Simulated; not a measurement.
Computed with DFT PBE, scalar-relativistic, plane waves, PAW. All cells share a 420 eV cutoff and Γ-centred k meshes spaced about 0.3 Å⁻¹ or finer (0.25 for metals, 2π included). No spin polarisation.

These are static total energies at zero pressure.

Two forms of Si7Ge were relaxed alike.

A. Space group P6_3mc (No. 186), hexagonal, a = 7.746 Å, c = 6.401 Å. Si on a site of symmetry 3m has 3 Si at 2.37 Å and 1 Ge at 2.43 Å; Si on a site of symmetry m is surrounded by 4 Si at 2.36–2.38 Å; Si on a second site of symmetry m has 3 Si at 2.36–2.38 Å and 1 Ge at 2.41 Å; Ge is surrounded by 4 Si at 2.41–2.43 Å.

B. Space group P-4m2 (No. 115), tetragonal, a = 3.891 Å, c = 11.002 Å. Si on a site of symmetry 2mm has 4 Si at 2.37–2.38 Å; Si on a second site of symmetry 2mm has 4 Si at 2.37–2.38 Å; Si on a third site of symmetry 2mm is surrounded by 2 Si at 2.37 Å and 2 Ge at 2.41 Å; Si on a site of symmetry -4m2 has 4 Si at 2.37 Å; Ge has 4 Si at 2.41 Å.

Problem. Which is lower in energy, and by how much?

Solution. B is lower, by 10 meV/atom. A has Si and Ge ordered on lonsdaleite sites, space group P6_3mc (No. 186), 20.8 Å³/atom and a gap of 0.27 eV on its mesh; B has Si and Ge ordered on diamond sites, space group P-4m2 (No. 115), 20.8 Å³/atom and a gap of 0.56 eV. Both come from trial cells of a structure search.

Kohn–Sham gaps at this level usually fall short of measured ones. Small gaps are read on the mesh alone, and bands can cross between its points. With atoms moved at random, B came back. A had no clear such test and can be a saddle point.

The diamond-type arrangement is favoured by only 10 meV/atom, and nearest-neighbour chemistry can hardly account for this. In both forms every Ge is bonded to four Si, so the proportions of Si–Si and Si–Ge bonds are the same, and the bond lengths and atomic volumes nearly coincide. The preference more probably comes from the stacking: diamond has only staggered bonds, whereas lonsdaleite has some eclipsed ones, which bring third neighbours closer and are slightly unfavourable in Si and Ge. The different Ge ordering patterns may also contribute, and this pair alone cannot separate the two effects.

The Si–Ge bonds are longer than the Si–Si bonds in both forms, as expected from the larger covalent radius of Ge. The smaller gap of the hexagonal form fits the known effect of hexagonal stacking, which changes the zone folding and crystal field and tends to lower the conduction-band edge.

The energy difference ranks two ordered arrangements, but does not show that either would resist disordering or separation into elemental Si and Ge.

Run times: of two of the runs behind this (PBE cell relaxation; inputs of 8 to 16 atoms), the shorter needed 4.8 min of wall time and the longer 8.4 min, on one thread of Intel Xeon at 2.5 GHz (Skylake/Cascade Lake). Launch command: `dft run input.yaml --threads 1 --pin off --max-ram 2560MiB --backend cpu --events-out ev --progress --plain --runs-dir out`. The hosts were shared with other jobs. The program was a development build.
